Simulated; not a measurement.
**Energy ranking of Zn2CdO3 structures**

Computed with DFT PBE, scalar-relativistic, plane waves, PAW. Settings: cutoff 420 eV, Γ-centred meshes spaced at most about 0.3 Å⁻¹, and about 0.25 Å⁻¹ or finer for metals (2π included), Gaussian smearing. Spin is collinear in cells that carry moments; the others ran without spin or lost their moments.

Energies over the elements count from the elements' standard structures at the same level (O₂ as a molecule), with no fitted energy shifts.

These are static total energies at zero pressure. Larger cells and other orderings weren't all tried, so the list isn't exhaustive. No dispersion correction is applied, so the spacing and binding between layers, chains or molecules are poorly described (P4mm), and this can change margins and order among such cells. Kohn–Sham gaps at this level usually fall short of measured ones. The zero gap of I4/mmm at 11.4 Å³/atom, P4mm, P6_3/mmc may come from the functional, which often closes small gaps. Another magnetic order may lie lower.

Invented guesses were relaxed alike, and ends that match in structure, energy and magnetic state were merged. ΔE counts from the first row. Coordination counts O atoms around Cd and Zn (those within 1.25 times the shortest such distance or 1.15 times the sum of covalent radii, 1.27 where that leaves under three; a plus sign parts nearer from farther groups; the shortest distance is added where it exceeds 1.18 times the sum of covalent radii; a slash parts the counts of unlike sites). The ends were matched against large subsets of the Crystallography Open Database and the Materials Project, so a missing match doesn't prove that a structure is unreported.

```tsv
#	reached from	type and space group	atoms	Å³/atom	coordination	ΔE (meV/atom)	gap on mesh (eV)	moments	in databases	checks
1	Zn and Cd ordered on zinc blende sites	I-4m2 (No. 119)	6	13.7	Zn 4, Cd 4	0	0.16	none	no match	no imaginary mode at Γ (other wave vectors untested)
2	Zn and Cd ordered on wurtzite sites	P6_3mc (No. 186)	12	13.7	Zn 4, Cd 4	14	0.16	none	no match	-
3	Zn and Cd ordered on zinc blende sites	P3m1 (No. 156)	6	13.7	Zn 4, Cd 4	21	0.11	none	no match	no imaginary mode at Γ (other wave vectors untested)
4	Zn and Cd ordered on rock salt sites	P-3m1 (No. 164)	6	11.2	Zn 6, Cd 6	106	0.13	none	no match	-
5	Zn and Cd ordered on rock salt sites	I4/mmm (No. 139)	6	11.4	Zn 1+5, Cd 6	142	0.00	none	no match	-
6	random cell	P4mm (No. 99)	6	16.3	Zn 4/5, Cd 4 from 2.6 Å	476	0.00	none	no match	-
7	NdB2Rh3 type (P6/mmm)	P6/mmm (No. 191)	6	12.1	Zn 6, Cd 12 from 3.1 Å	623	0.00	none	no match	-
8	Na2CO3 type (P6_3/mmc)	P6_3/mmc (No. 194)	12	15.6	Zn 6/6+6 from 3.1 Å, Cd 3	979	0.00	parallel, 0.3 μB	no match	-
9	random cell	I4/mmm (No. 139)	6	16.7	Zn 2, Cd 8+6 from 3.2 Å	1132	0.00	parallel, 1.0 μB	no match	-
```

The lowest: Space group I-4m2 (No. 119), tetragonal, a = 3.363 Å, c = 14.520 Å. Around Zn lie 4 O at 2.01 Å; around Cd lie 4 O at 2.21 Å; O on a site of symmetry 2mm has 2 Zn at 2.01 Å and 2 Cd at 2.21 Å; around O on a site of symmetry -4m2 lie 4 Zn at 2.01 Å. Its energy over the elements is −1.259 eV/atom. A negative formation energy is needed for stability but isn't enough: competing phases decide. An observed structure of this formula, if there is one, may be missing.

```cif
data_structure
_symmetry_space_group_name_H-M 'P 1'
_symmetry_Int_Tables_number 1
_cell_length_a 7.6394
_cell_length_b 7.6394
_cell_length_c 7.6394
_cell_angle_alpha 154.568
_cell_angle_beta 154.568
_cell_angle_gamma 36.275
_cell_volume 82.12
loop_
_atom_site_label
_atom_site_type_symbol
_atom_site_fract_x
_atom_site_fract_y
_atom_site_fract_z
_atom_site_occupancy
Zn1 Zn 0.82571 0.82571 0.00000 1
Zn2 Zn 0.17429 0.17429 0.00000 1
Cd1 Cd 0.50000 0.50000 0.00000 1
O1 O 0.40126 0.90126 0.50000 1
O2 O 0.09874 0.59874 0.50000 1
O3 O 0.75000 0.25000 0.50000 1
```

The second: Space group P6_3mc (No. 186), hexagonal, a = 3.374 Å, c = 16.706 Å. Around Zn on its first site lie 4 O at 1.97–2.04 Å; around Zn on its second site lie 4 O at 1.99–2.04 Å; Cd has 4 O at 2.17–2.23 Å; around O on its first site lie 1 Zn at 1.97 Å and 3 Cd at 2.17 Å; 2 more sites not described. Counting O atoms around Cd and Zn, the first and the second both have Zn 4, Cd 4. Shaken at random and relaxed again, row 1 came back. Cells without such a test can be saddle points.

```cif
data_structure
_symmetry_space_group_name_H-M 'P 1'
_symmetry_Int_Tables_number 1
_cell_length_a 3.3744
_cell_length_b 3.3744
_cell_length_c 16.7059
_cell_angle_alpha 90.000
_cell_angle_beta 90.000
_cell_angle_gamma 120.000
_cell_volume 164.74
loop_
_atom_site_label
_atom_site_type_symbol
_atom_site_fract_x
_atom_site_fract_y
_atom_site_fract_z
_atom_site_occupancy
Zn1 Zn 0.33333 0.66667 0.99524 1
Zn2 Zn 0.33333 0.66667 0.34019 1
Zn3 Zn 0.66667 0.33333 0.49524 1
Zn4 Zn 0.66667 0.33333 0.84019 1
Cd1 Cd 0.33333 0.66667 0.67038 1
Cd2 Cd 0.66667 0.33333 0.17038 1
O1 O 0.33333 0.66667 0.11315 1
O2 O 0.33333 0.66667 0.45920 1
O3 O 0.33333 0.66667 0.80394 1
O4 O 0.66667 0.33333 0.30394 1
O5 O 0.66667 0.33333 0.61315 1
O6 O 0.66667 0.33333 0.95920 1
```

Some candidate types were left out of the draw beforehand, so a known form may be missing.
